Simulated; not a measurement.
Computed with DFT PBE, scalar-relativistic, plane waves, PAW. Settings: cutoff 420 eV, Γ-centred meshes spaced at most about 0.3 Å⁻¹, and about 0.25 Å⁻¹ or finer for metals (2π included), Gaussian smearing. No spin polarisation.

All energies are static (0 K, no zero-point motion).

Two forms of Ta3TiN4 were relaxed alike.

A.

```
Ti Ta N
1.0
     3.09823   -4.37349    0.00000
     3.09823    4.37349    0.00000
     0.00000    0.00000    3.09740
Ti Ta N
1 3 4
Direct
  0.00000 0.00000 0.50000
  0.00000 0.50000 0.00000
  0.50000 0.50000 0.50000
  0.50000 0.00000 0.00000
  0.24345 0.24345 0.00000
  0.24623 0.75377 0.50000
  0.75377 0.24623 0.50000
  0.75655 0.75655 0.00000
```

B.

```
Ti Ta N
1.0
     4.38013    0.00000    0.00000
     0.00000    4.38013    0.00000
     0.00000    0.00000    4.38013
Ti Ta N
1 3 4
Direct
  0.00000 0.00000 0.00000
  0.00000 0.50000 0.50000
  0.50000 0.50000 0.00000
  0.50000 0.00000 0.50000
  0.50000 0.00000 0.00000
  0.00000 0.00000 0.50000
  0.50000 0.50000 0.50000
  0.00000 0.50000 0.00000
```

Question: Which arrangement of the elements on these sites is preferred, and by what margin?

Answer: They are level within the accuracy (under 1 meV/atom apart). The two share one framework of sites and differ in which element sits where. A has Ti and Ta ordered on rock salt sites, space group Cmmm (No. 65), 10.5 Å³/atom and no gap on its mesh; B has Ti and Ta ordered on rock salt sites, space group Pm-3m (No. 221), 10.5 Å³/atom and no gap. Counting N atoms around Ta and Ti (those within 1.25 times the shortest such distance or 1.15 times the sum of covalent radii, 1.27 where that leaves under three), A and B both have Ta 6, Ti 6. Both come from invented guesses. The lowest form computed isn't among them: it has Ti and Ta ordered on tungsten carbide sites, space group P-6m2 (No. 187), 10.7 Å³/atom and lies 122 meV/atom below the best shown.

For metals, differences of a few meV/atom aren't resolved. These runs have no spin–orbit coupling, which can matter for Ta. Cells relaxed within their symmetry can be saddle points.
